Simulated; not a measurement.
Mn started on a Na site in rocksalt NaF, 64 atoms, charge −1

Computed with DFT, PBEsol, PAW, plane waves.

Command:

```sh
dft run in.yaml --threads 8 --pin off --max-ram 118750MiB --runs-dir r --events-out ev --progress --plain --backend cuda --devices 0, --max-vram 170GiB
```

The input less its lattice and atoms (starting moments on atoms near the defect: 5 μB in all):

```yaml
crystal:
  symmetry: { detect: false }
kpoints:
  mp_grid: { grid: [1, 1, 1], shift: [0.25, 0.25, 0.25] }
hamiltonian:
  xc: pbesol
total_charge: -1
magnetization:
  spin_polarized: true
scf:
  occupations: { method: fermi_dirac, width: 0.01 }
relax:
  f_tol: 0.03
  max_steps: 80
  escape_saddle: false
  adjacent_minimum: "off"
output:
  forces: true
  eigenvalues: true
  populations: true
  charged_corrections: { epsilon: 5.1 }
```

Start:

```xyz
64
Lattice="9.2600 0.0000 0.0000 0.0000 9.2600 0.0000 0.0000 0.0000 9.2600" Properties=species:S:1:pos:R:3 pbc="T T T"
F     2.2837    9.2399    0.0170
F     2.3400    0.0155    4.6243
F     2.3489    4.6489    0.0353
F     2.2866    4.6341    4.6355
F     6.9609    0.0190    0.0104
F     6.9479    0.0082    4.6356
F     6.9666    4.6391    0.0161
F     6.9464    4.6351    4.6444
F     0.0009    2.3310    9.2263
F     0.0267    2.3028    4.6369
F     0.0089    6.9759    9.2001
F     9.2502    6.9784    4.6190
F     4.6422    2.3167    9.2078
F     4.6371    2.3049    4.6104
F     4.6429    6.9627    9.2100
F     4.6385    6.9619    4.6328
F     9.2340    0.0137    2.3264
F     0.0293    9.2391    6.9527
F     9.2481    4.5981    2.2771
F     9.2402    4.6194    6.9429
F     4.6082    9.2437    2.3170
F     4.6094    0.0185    6.9324
F     4.6221    4.6416    2.3228
F     4.6437    4.6442    6.9449
F     2.3174    2.3290    2.3369
F     2.2786    2.3072    6.9604
F     2.3046    6.9155    2.3025
F     2.3543    6.9600    6.9362
F     6.9645    2.3194    2.3131
F     6.9698    2.3456    6.9429
F     6.9339    6.9640    2.2973
F     6.9558    6.9336    6.9018
Na    9.2352    0.0114    0.0298
Na    0.0199    0.0024    4.5998
Na    0.0338    4.6555    0.0189
Na    9.2405    4.5894    4.5865
Na    4.6356    0.0379    0.0042
Na    4.6482    9.2550    4.5837
Na    4.6443    4.6486    0.0183
Na    2.3128    2.2955    9.2591
Na    2.3183    2.3560    4.6653
Na    2.3121    6.9494    9.2579
Na    2.2661    6.9669    4.6307
Na    6.9402    2.3048    0.0018
Na    6.9422    2.2733    4.6217
Na    6.9378    6.9313    0.0032
Na    6.9251    6.9361    4.6174
Na    2.3146    9.2528    2.2819
Na    2.3267    9.2381    6.9434
Na    2.2994    4.6341    2.3137
Na    2.2734    4.6512    6.9584
Na    6.9515    9.2411    2.2894
Na    6.9362    0.0030    6.9146
Na    6.9531    4.6434    2.3113
Na    6.9598    4.6297    6.9297
Na    9.2578    2.3442    2.3133
Na    0.0198    2.3421    6.9603
Na    9.2305    6.9117    2.2948
Na    0.0068    6.9765    6.9159
Na    4.6561    2.3157    2.3182
Na    4.6233    2.2967    6.9630
Na    4.6309    6.9573    2.3420
Na    4.6291    6.9273    6.9308
Mn    4.5993    4.6013    4.6552
```

Steps:

| step | energy less the first (eV) | largest force component (eV/Å) |
| --- | --- | --- |
| start | 0.000 | 0.227 |
| 1 | -0.113 | 0.163 |
| 2 | -0.207 | 0.149 |
| 3 | -0.230 | 0.110 |
| 4 | -0.249 | 0.034 |
| 5 | -0.252 | 0.015 |

A structure on the way, about -0.21 eV from the start:

```
F Na Mn
1.0
     9.26000    0.00000    0.00000
     0.00000    9.26000    0.00000
     0.00000    0.00000    9.26000
F Na Mn
32 31 1
Direct
  0.24975 0.00067 0.00004
  0.24884 0.00195 0.49844
  0.24868 0.50093 0.99663
  0.24554 0.50573 0.49243
  0.75080 0.00008 0.99988
  0.75080 0.99905 0.50049
  0.75063 0.50000 0.00184
  0.75544 0.49486 0.50581
  0.00025 0.24959 0.99909
  0.00191 0.24935 0.49882
  0.99936 0.75033 0.00029
  0.99853 0.75183 0.50033
  0.50021 0.24847 0.99715
  0.50625 0.24734 0.49280
  0.49983 0.75176 0.00127
  0.49509 0.75565 0.50568
  0.99976 0.00018 0.24925
  0.00009 0.99976 0.74995
  0.99757 0.49987 0.24836
  0.00255 0.50070 0.75122
  0.49954 0.99810 0.24838
  0.50028 0.00326 0.75134
  0.49388 0.49398 0.24417
  0.50746 0.50708 0.75178
  0.24843 0.24897 0.24565
  0.24866 0.24932 0.75039
  0.24688 0.75188 0.24783
  0.24870 0.75319 0.75113
  0.75143 0.24718 0.24780
  0.75328 0.24876 0.75124
  0.75172 0.75160 0.24883
  0.75159 0.75230 0.75290
  0.99989 0.99982 0.99934
  0.00016 0.00073 0.49900
  0.99944 0.50004 0.99983
  0.00017 0.49964 0.49996
  0.50055 0.99986 0.99975
  0.49932 0.00082 0.49917
  0.49933 0.50043 0.99849
  0.24994 0.25042 0.99763
  0.25181 0.25230 0.49840
  0.24954 0.75113 0.99969
  0.24660 0.75369 0.49958
  0.75026 0.24990 0.99924
  0.75366 0.24657 0.49974
  0.74883 0.74919 0.00090
  0.74742 0.74760 0.50187
  0.24991 0.00081 0.24875
  0.25016 0.00136 0.74877
  0.24707 0.50067 0.24472
  0.25187 0.50178 0.74641
  0.75044 0.99860 0.24960
  0.75027 0.00035 0.74941
  0.74662 0.49908 0.25203
  0.75483 0.49996 0.75301
  0.99999 0.25036 0.24900
  0.00148 0.25037 0.74975
  0.99907 0.74994 0.25079
  0.99934 0.75135 0.75059
  0.49998 0.24702 0.24568
  0.50103 0.25246 0.74811
  0.49918 0.74735 0.25313
  0.49944 0.75437 0.75324
  0.49898 0.49841 0.50116
```

End:

```xyz
64
Lattice="9.2600 0.0000 0.0000 0.0000 9.2600 0.0000 0.0000 0.0000 9.2600" Properties=species:S:1:pos:R:3 pbc="T T T"
F     2.3087    0.0069    9.2509
F     2.2906    0.0283    4.6231
F     2.2910    4.6365    9.2317
F     2.1953    4.7055    4.5534
F     6.9508    9.2589    9.2578
F     6.9688    9.2397    4.6291
F     6.9680    4.6277    0.0141
F     7.0729    4.5607    4.6961
F     0.0034    2.3103    9.2547
F     0.0239    2.2941    4.6213
F     9.2573    6.9541    9.2586
F     9.2369    6.9697    4.6301
F     4.6348    2.2961    9.2343
F     4.7034    2.2016    4.5540
F     4.6248    6.9703    0.0173
F     4.5591    7.0799    4.6945
F     9.2586    0.0004    2.3031
F     0.0022    0.0074    6.9469
F     9.2402    4.6294    2.2887
F     0.0229    4.6379    6.9624
F     4.6264    9.2441    2.2870
F     4.6356    0.0247    6.9623
F     4.5600    4.5629    2.1743
F     4.7026    4.7053    7.0587
F     2.2924    2.2946    2.2825
F     2.3031    2.3036    6.9539
F     2.2853    6.9728    2.2865
F     2.2893    6.9773    6.9635
F     6.9685    2.2876    2.2865
F     6.9730    2.2932    6.9636
F     6.9553    6.9581    2.2990
F     6.9684    6.9704    6.9702
Na    0.0013    0.0027    9.2550
Na    9.2582    0.0007    4.6277
Na    9.2589    4.6326    9.2561
Na    0.0021    4.6385    4.6248
Na    4.6291    0.0014    9.2563
Na    4.6323    0.0080    4.6266
Na    4.6320    4.6335    9.2487
Na    2.3217    2.3247    9.2457
Na    2.3433    2.3458    4.6148
Na    2.3144    6.9488    9.2553
Na    2.2904    6.9786    4.6238
Na    6.9473    2.3170    9.2560
Na    6.9782    2.2919    4.6245
Na    6.9400    6.9432    0.0073
Na    6.9092    6.9130    4.6339
Na    2.3147    0.0025    2.3109
Na    2.3203    0.0153    6.9360
Na    2.2878    4.6337    2.2803
Na    2.3458    4.6413    6.9120
Na    6.9362    9.2516    2.3181
Na    6.9476    0.0020    6.9437
Na    6.9098    4.6219    2.3460
Na    6.9752    4.6339    6.9679
Na    0.0001    2.3159    2.3091
Na    0.0104    2.3226    6.9335
Na    9.2481    6.9422    2.3161
Na    0.0000    6.9470    6.9409
Na    4.6302    2.2910    2.2775
Na    4.6404    2.3470    6.9108
Na    4.6186    6.9125    2.3432
Na    4.6318    6.9804    6.9661
Mn    4.6143    4.6155    4.6445
```

Self-consistency was reached.

Time: 8.2 s of wall time on one NVIDIA GB200 with 8 processor threads, on a host shared with other runs; peak host memory 1.9 GiB.

(1) How much energy did the relaxation gain, and which atom moved most?

The moment started at 5 μB and ended at 5.0 μB; no other spin state is shown. The one k point has no symmetry partners, which can distort the end along one axis.

Results:

(1) 0.25 eV in 5 steps, from a start with small random displacements; atom 23 (F) moved 0.18 Å, the median atom 0.04 Å (drift of the whole cell removed).
